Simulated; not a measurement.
Theory: DFT PBE, scalar-relativistic, plane waves, PAW. All cells share a 420 eV cutoff and Γ-centred k meshes spaced at most about 0.3 Å⁻¹ (about 0.25 or finer for metals, 2π included). No spin polarisation.

Temperature and zero-point effects are left out.

Two forms of Cd3F were relaxed alike.

1.

Space group R-3c:H (No. 167). a = 6.452 Å, b = 6.452 Å, c = 13.903 Å, α = 90.00°, β = 90.00°, γ = 120.00°
```tsv
atom	site	symmetry	x	y	z
Cd	18e	.2	0.9438	0.3333	0.0833
F	6b	-3.	0.3333	0.6667	0.1667
```

2.

Space group P4/mmm (No. 123). a = 3.184 Å, b = 3.184 Å, c = 7.699 Å, α = 90.00°, β = 90.00°, γ = 90.00°
| atom | site | symmetry | x | y | z |
| --- | --- | --- | --- | --- | --- |
| Cd | 2h | 4mm | 0.5000 | 0.5000 | 0.7843 |
| Cd | 1b | 4/mmm | 0.0000 | 0.0000 | 0.5000 |
| F | 1a | 4/mmm | 0.0000 | 0.0000 | 0.0000 |

Problem. Which form is favoured at zero pressure, and by what margin per atom?

Solution. Cell 1 is lower, by 26 meV/atom. Cell 1 has space group R-3c (No. 167), 20.9 Å³/atom and no gap on its mesh; cell 2 has space group P4/mmm (No. 123), 19.5 Å³/atom and no gap. Counting Cd atoms around F (those within 1.25 times the shortest such distance or 1.15 times the sum of covalent radii, 1.27 where that leaves under three; the shortest distance is added where it exceeds 1.18 times the sum of covalent radii), cell 1 has F 6 from 2.6 Å and cell 2 has F 8 from 2.8 Å. The lower one is the more open, so pressure narrows the difference. In cell 1, Cd is surrounded by 2 F at 2.62 Å, 4 Cd at 2.99–3.10 Å and 4 Cd at 3.30 Å; around F lie 6 Cd at 2.62 Å. In cell 2, Cd on a site of symmetry 4mm has 4 F at 2.80 Å and 9 Cd at 3.14–3.32 Å; Cd on a site of symmetry 4/mmm has 12 Cd at 3.14–3.18 Å; F is surrounded by 8 Cd at 2.80 Å and 4 F at 3.18 Å. Both come from invented guesses.

The k mesh leaves some 4 meV/atom of noise in the energy of each metallic cell. In P4/mmm an odd number of electrons in the primitive cell allows no gap without spin; a larger cell or a magnetic state could open one. Cells relaxed within their symmetry can be saddle points.
